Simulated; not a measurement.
Relaxing vanadium (dhcp)

Level of theory: DFT, r2SCAN, plane waves (500 eV) with PAW, scalar-relativistic. The PAW files were generated under PBE, with cores re-solved for the functional.

k-point mesh 13×13×4, Fermi-Dirac smearing 0.1 eV, no spin polarisation. Cell and atoms relax.

Starting structure:

```
V
1.0
     2.69407    0.00000    0.00000
    -1.34704    2.33314    0.00000
     0.00000    0.00000    8.79885
V
4
Cartesian
  0.0000 0.0000 0.0000
  0.0000 0.0000 4.3994
  0.0000 1.5554 2.1997
  1.3470 0.7777 6.5991
```

Question: The pressure at the start is -1.6 GPa. By how much does the volume change?

Answer: From 13.83 to 13.68 Å³ per atom, -1.1 %. The final cell has a = 2.623 Å, c = 9.184 Å (c/a = 3.501).

Question: How much energy does the relaxation gain?

Answer: 13.2 meV per atom.

Path of the relaxation (the plane waves are chosen anew near the end, which can shift the energy a little):

```csv
step,E − E(final) (meV/atom),V (Å³/atom),P (GPa),max force (eV/Å)
0,13.16,13.827,-1.61,0.000
1,6.74,13.667,0.45,0.000
2,2.35,13.586,1.16,0.000
3,0.20,13.706,-0.31,0.000
4,0.03,13.681,-0.01,0.000
5,0.00,13.681,0.00,0.000
```

Time and hardware: the r2SCAN relaxation behind this (4 atoms in its input) took 2 min (wall time) on one thread of Intel Xeon Platinum 8259CL (Skylake/Cascade Lake). Command: `dft run input.yaml --threads 1 --pin off --max-ram 3584MiB --backend cpu --events-out ev --progress --plain --runs-dir out`. The host was shared, and the program was a development build.
